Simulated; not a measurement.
## From the elastic tensor of YSi2Pd2 to moduli and sound speeds

The calculation used an electronic-structure code, DFT PBE, scalar-relativistic, plane waves, PAW. Plane waves to 420 eV; Γ-centred k mesh 10×10×10; Gaussian smearing of 0.10 eV. No spin polarisation.

Space group I4/mmm (No. 139), tetragonal, a = 4.155 Å, c = 9.977 Å. Y is surrounded by 8 Si at 3.16 Å, 8 Pd at 3.25 Å and 2 Si at 3.82 Å; Si has 1 Si at 2.33 Å, 4 Pd at 2.47 Å and 4 Y at 3.16 Å; Pd has 4 Si at 2.47 Å, 4 Pd at 2.94 Å and 4 Y at 3.25 Å.

The cell has the ThCr2Si2 type, in a space group that the part of the Crystallography Open Database at hand lists for this formula; it was reached from a generator's guess. In a metal, frequencies and elastic constants depend on the k mesh and the smearing, soft modes and shear constants most.

Relaxed-ion constants (GPa, on the Cartesian axes of the calculation):
```
194.3  67.8 115.4   0.0   0.0   0.0
 67.8 194.3 115.4   0.0   0.0   0.0
115.4 115.4 211.1   0.0   0.0   0.0
  0.0   0.0   0.0  63.3   0.0   0.0
  0.0   0.0   0.0   0.0  63.3   0.0
  0.0   0.0   0.0   0.0   0.0  38.5
```

Density 6.902 g/cm³; 5 atoms in 86.11 Å³.

With S = C⁻¹: B_V = (C11+C22+C33+2(C12+C13+C23))/9, G_V = (C11+C22+C33−C12−C13−C23+3(C44+C55+C66))/15, 1/B_R = S11+S22+S33+2(S12+S13+S23), 15/G_R = 4(S11+S22+S33−S12−S13−S23)+3(S44+S55+S66); Hill is their mean. Then v_l = √((B+4G/3)/ρ), v_t = √(G/ρ), v_m = [(2/v_t³+1/v_l³)/3]^(−1/3) and Θ = (ħ/k_B)·v_m·(6π²n/V)^(1/3) for n atoms in the volume V; E = 9BG/(3B+G), ν = (3B−2G)/(2(3B+G)) and A^U = 5G_V/G_R + B_V/B_R − 6.

| Quantity | Value |
| --- | --- |
| Bulk modulus, Voigt / Reuss / Hill | 133.0 / 128.9 / 130.9 GPa |
| Shear modulus, Voigt / Reuss / Hill | 53.1 / 49.4 / 51.3 GPa |
| Young's modulus | 136 GPa |
| Poisson ratio | 0.327 |
| Pugh ratio B/G | 2.55 (over 1.75, the rule of thumb for ductile) |
| Universal anisotropy index | 0.40 |
| Longitudinal and transverse sound speeds | 5373 and 2725 m/s |
| Debye temperature from the mean sound speed | 352 K |

Time and hardware: the PBE elastic-constant run behind this (5 atoms in its input) took 19 min of wall time on one thread of Arm Neoverse V2, with a peak memory of 0.89 GiB. The command was `dft run input.yaml --threads 1 --pin off --max-ram 2560MiB --backend cpu --events-out ev --progress --plain --runs-dir out`. The host was shared, and the program was a development build.
